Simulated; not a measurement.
Level of theory: DFT PBE, scalar-relativistic, plane waves, PAW. All cells share a 420 eV cutoff and Γ-centred k meshes spaced at most about 0.3 Å⁻¹ (about 0.25 or finer for metals, 2π included). No spin polarisation.

Each guess is relaxed in cell and atoms at zero pressure, on a coarse mesh first where it starts far from rest and then on a converged one. The steps can't lower the symmetry of the start, but it can rise. Energies are static (0 K, no zero-point motion).

Two unrelaxed guesses for TiSb2Se2:

A. (collinear spin from parallel moments)

Space group P4/mmm (No. 123). a = 4.440 Å, b = 4.440 Å, c = 7.897 Å, α = 90.00°, β = 90.00°, γ = 90.00°
| atom | site | symmetry | x | y | z |
| --- | --- | --- | --- | --- | --- |
| Ti | 1a | 4/mmm | 0.0000 | 0.0000 | 0.0000 |
| Sb | 2f | mmm. | 0.5000 | 0.0000 | 0.0000 |
| Se | 2g | 4mm | 0.0000 | 0.0000 | 0.6330 |

B. (collinear spin from parallel moments)

Space group Fmmm (No. 69). a = 5.997 Å, b = 6.059 Å, c = 13.153 Å, α = 90.00°, β = 90.00°, γ = 90.00°
| atom | site | symmetry | x | y | z |
| --- | --- | --- | --- | --- | --- |
| Ti | 4a | mmm | 0.0000 | 0.0000 | 0.0000 |
| Sb | 8i | mm2 | 0.0000 | 0.0000 | 0.3632 |
| Se | 8f | 222 | 0.7500 | 0.2500 | 0.2500 |

Question: Do they relax into the same structure? If not, which is lower?

Answer: No. B ends lower, by 140 meV/atom. A: P4/mmm at 31.1 Å³/atom → P4/mmm at 46.7 Å³/atom; B: Fmmm at 23.9 Å³/atom → I4/mmm at 26.1 Å³/atom. Counting Sb or Se atoms around Ti (for each partner element, those within 1.25 times its shortest distance or 1.15 times the sum of covalent radii, where it is the nearest in units of that sum or under 1.3), the end of A has Ti 6 and the end of B has Ti 8. The end of B holds Sb–Sb pairs (shortest 2.90 Å) and Se–Se nets (shortest 2.61 Å); in the end of A the shortest Sb–Sb distance is 3.73 Å and the shortest Se–Se distance is 3.61 Å. End of A. Conventional cell: a = 5.271 Å, c = 8.397 Å. Ti is surrounded by 2 Se at 2.39 Å and 4 Sb at 2.64 Å; around Sb lie 2 Ti at 2.64 Å; around Se lies 1 Ti at 2.39 Å. End of B. Conventional cell: a = 3.689 Å, c = 19.176 Å. Ti has 8 Sb at 2.99 Å and 4 Ti at 3.69 Å; Sb has 1 Sb at 2.90 Å and 4 Ti at 2.99 Å; around Se lie 4 Se at 2.61 Å.

Ends held by symmetry can be saddle points. Neither end is the lowest form computed: that has space group P-3m1 (No. 164) and lies 0.59 eV/atom below the better end. Weakly bound directions are ill-defined at this level, which has no dispersion term (I4/mmm, P4/mmm), and this can change margins and order among such cells. These runs have no spin–orbit coupling, which can matter for Sb. Some structure types and database cells were kept out of the candidates from the start, so a known form may be missing.
